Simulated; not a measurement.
## Trial structures of Ta₂SiO₃: starts and ends

These are results of an electronic-structure code, DFT PBE, scalar-relativistic, plane waves, PAW, not measurements. All cells share a 420 eV cutoff and Γ-centred k meshes spaced at most about 0.3 Å⁻¹ (about 0.25 or finer for metals, 2π included). Collinear spin in cells that started with moments and kept them past the coarse steps, no spin elsewhere.

Each guess was relaxed in cell and atoms at zero pressure, within the symmetry of its start. All energies are static (0 K, no zero-point motion). Coordination counts O atoms around Si and Ta (those within 1.25 times the shortest such distance or 1.15 times the sum of covalent radii; a plus sign parts nearer from farther groups; the shortest distance is added where it is long for a bond).

```csv
guess,made from,start group,V start (Å³/atom),end group,V end (Å³/atom),coordination at the end,gap on mesh (eV),E over the lowest end (meV/atom)
1,random cell,P-62m,14.6,P-62m,11.8,"Ta 6, Si 3",0.68,43
2,Hf2Al3Ni type,R-3m,12.7,R-3m,16.4,"Ta 3, Si 6 from 2.8 Å",0,113
3,Li3Tl2Cd type,P4/mmm,12.1,?,?,?,?,?
4,Eu2CuSi3 type,P-6m2,13.4,P-6m2,11.8,"Ta 6+3, Si 3",0,1016
5,random cell,P6/mmm,14.5,P6/mmm,18.0,"Ta 3, Si 12 from 3.6 Å",0,0
```

Guess 3 as it starts:

```
Ta Si O
1.0
     2.88198    0.00000    0.00000
     0.00000    2.88198    0.00000
     0.00000    0.00000    8.72557
Ta Si O
2 1 3
Cartesian
  1.4410 1.4410 2.8343
  1.4410 1.4410 5.8913
  1.4410 1.4410 0.0000
  0.0000 0.0000 7.3214
  0.0000 0.0000 1.4042
  0.0000 0.0000 4.3628
```

Problem. Predict the end of this guess and its energy over the lowest end.

Solution. It ends in space group P4/mmm (No. 123), with a = 2.717 Å, c = 13.394 Å, 16.5 Å³/atom and no gap. It lies 54 meV/atom over the lowest end, above guess 1 and below guess 2. Counting O atoms around Si and Ta, this end has Ta 4+4, Si 8 from 4.7 Å and the lowest (guess 5) has Ta 3, Si 12 from 3.6 Å.

```cif
data_structure
_symmetry_space_group_name_H-M 'P 1'
_symmetry_Int_Tables_number 1
_cell_length_a 2.7171
_cell_length_b 2.7171
_cell_length_c 13.3936
_cell_angle_alpha 90.000
_cell_angle_beta 90.000
_cell_angle_gamma 90.000
_cell_volume 98.88
loop_
_atom_site_label
_atom_site_type_symbol
_atom_site_fract_x
_atom_site_fract_y
_atom_site_fract_z
_atom_site_occupancy
Ta1 Ta 0.50000 0.50000 0.39257 1
Ta2 Ta 0.50000 0.50000 0.60743 1
Si1 Si 0.50000 0.50000 0.00000 1
O1 O 0.00000 0.00000 0.68266 1
O2 O 0.00000 0.00000 0.31734 1
O3 O 0.00000 0.00000 0.50000 1
```

Formation energies are uncorrected and refer to the elements' standard structures at the same level (O₂ as a molecule).

Problem. Is the lowest end bound against the elements?

Solution. Yes: its formation energy is −1.22 eV/atom. A negative formation energy is needed for stability but isn't enough: competing phases decide.

For metals, differences of a few meV/atom aren't resolved. Weakly bound directions are ill-defined at this level, which has no dispersion term (P4/mmm), and this can change margins and order among such cells. These runs have no spin–orbit coupling, which can matter for Ta. Kohn–Sham gaps at this level usually fall short of measured ones. Cells relaxed within their symmetry can be saddle points. A lower structure may well exist outside this small set. Some candidate types were left out of the draw beforehand, so a known form may be missing.

Timing: 5 of the runs behind this (PBE cell relaxation; inputs of 6 atoms) took 22 s to 2.2 min of wall time each (median 63 s), on one thread of AMD EPYC 7R43 (Zen 3). Launch command: `dft run input.yaml --threads 1 --pin off --max-ram 2560MiB --backend cpu --events-out ev --progress --plain --runs-dir out`. The hosts were shared with other jobs. The program was a development build.
